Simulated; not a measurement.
All numbers below come from DFT PBE, scalar-relativistic, plane waves, PAW. Settings: cutoff 420 eV, Γ-centred meshes spaced at most about 0.3 Å⁻¹, and about 0.25 Å⁻¹ or finer for metals (2π included), Gaussian smearing. No spin polarisation.

All energies are static (0 K, no zero-point motion).

Two relaxed structures of TaBi2O2:

A.

```cif
data_structure
_symmetry_space_group_name_H-M 'C2'
_symmetry_Int_Tables_number 5
_cell_length_a 5.4420
_cell_length_b 5.4541
_cell_length_c 8.2539
_cell_angle_alpha 90.000
_cell_angle_beta 104.424
_cell_angle_gamma 90.000
_cell_volume 237.26
loop_
_atom_site_label
_atom_site_type_symbol
_atom_site_symmetry_multiplicity
_atom_site_Wyckoff_symbol
_atom_site_fract_x
_atom_site_fract_y
_atom_site_fract_z
_atom_site_occupancy
Ta1 Ta 2 a 0.50000 0.46831 0.00000 1
Bi1 Bi 4 c 0.79341 0.95063 0.59968 1
O1 O 4 c 0.73574 0.22218 0.95853 1
```

B.

```cif
data_structure
_symmetry_space_group_name_H-M 'I4/mmm'
_symmetry_Int_Tables_number 139
_cell_length_a 4.0374
_cell_length_b 4.0374
_cell_length_c 11.9450
_cell_angle_alpha 90.000
_cell_angle_beta 90.000
_cell_angle_gamma 90.000
_cell_volume 194.71
loop_
_atom_site_label
_atom_site_type_symbol
_atom_site_symmetry_multiplicity
_atom_site_Wyckoff_symbol
_atom_site_fract_x
_atom_site_fract_y
_atom_site_fract_z
_atom_site_occupancy
Ta1 Ta 2 a 0.00000 0.00000 0.00000 1
Bi1 Bi 4 e 0.00000 0.00000 0.29704 1
O1 O 4 c 0.00000 0.50000 0.00000 1
```

Question: Which form is favoured at zero pressure, and by what margin per atom?

Answer: A is lower, by 194 meV/atom. A has space group C2 (No. 5), 23.7 Å³/atom and no gap on its mesh; B has space group I4/mmm (No. 139), 19.5 Å³/atom and no gap. Counting O atoms around Bi and Ta (those within 1.25 times the shortest such distance or 1.15 times the sum of covalent radii; a plus sign parts nearer from farther groups; the shortest distance is added where it is long for a bond), A has Ta 4, Bi 2+2 from 3.4 Å and B has Ta 4, Bi 4 from 3.2 Å. The lower one is the more open, so pressure narrows the difference. Both come from invented guesses.

These runs have no spin–orbit coupling, which can matter for Bi and Ta. In C2, I4/mmm an odd number of electrons in the primitive cell allows no gap without spin; a larger cell or a magnetic state could open one. A magnetic state wasn't ruled out in cells without spin, among them C2, I4/mmm. Cells relaxed within their symmetry can be saddle points.
